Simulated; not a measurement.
RuS2: one input, then a changed one

The cell is built from the fluorite type as a first guess.

First run: DFT, PBE, PAW with the program's default frozen-core files, scalar-relativistic.

Command: `dft run input.yaml --threads 1 --pin off --max-ram 3072MiB --backend cpu --events-out ev --progress --plain --runs-dir out` The run took about 13 s on 1 thread of a shared machine.

```yaml
crystal:
  lattice:
    - [0.0, 2.6515062931, 2.6515062931]
    - [2.6515062931, 0.0, 2.6515062931]
    - [2.6515062931, 2.6515062931, 0.0]
  atoms:
    - { symbol: Ru, position: [0.0, 0.0, 0.0] }
    - { symbol: S, position: [0.25, 0.25, 0.25] }
    - { symbol: S, position: [0.75, 0.75, 0.75] }
kpoints:
  mp_grid: { grid: [11, 11, 11] }
scf:
  occupations: { method: fermi_dirac, width: 0.03 }
hamiltonian:
  xc: pbe
  pseudopotentials: { kind: paw }
output:
  forces: true
  stress: true
relax:
  f_tol: 0.005
  max_steps: 80
  cell: {}
```

Result: converged; relaxed volume 15.705 Å³/atom; 41 SCF iterations in all.

The input is then changed:

```diff
@@ -18,7 +18,13 @@
   forces: true
   stress: true
+  write_density: true
+  write_potential: true
+  elf: true
+  volumetric_format: npy
 relax:
   f_tol: 0.005
   max_steps: 80
   cell: {}
+basis:
+  ecutwfc: "350 eV"
```

(1) Predict the outcome of the changed run.

Results:

(1) It converged; energy at zero smearing +4.3 meV/atom from the first run; relaxed volume 15.702 Å³/atom; 48 SCF iterations in all.
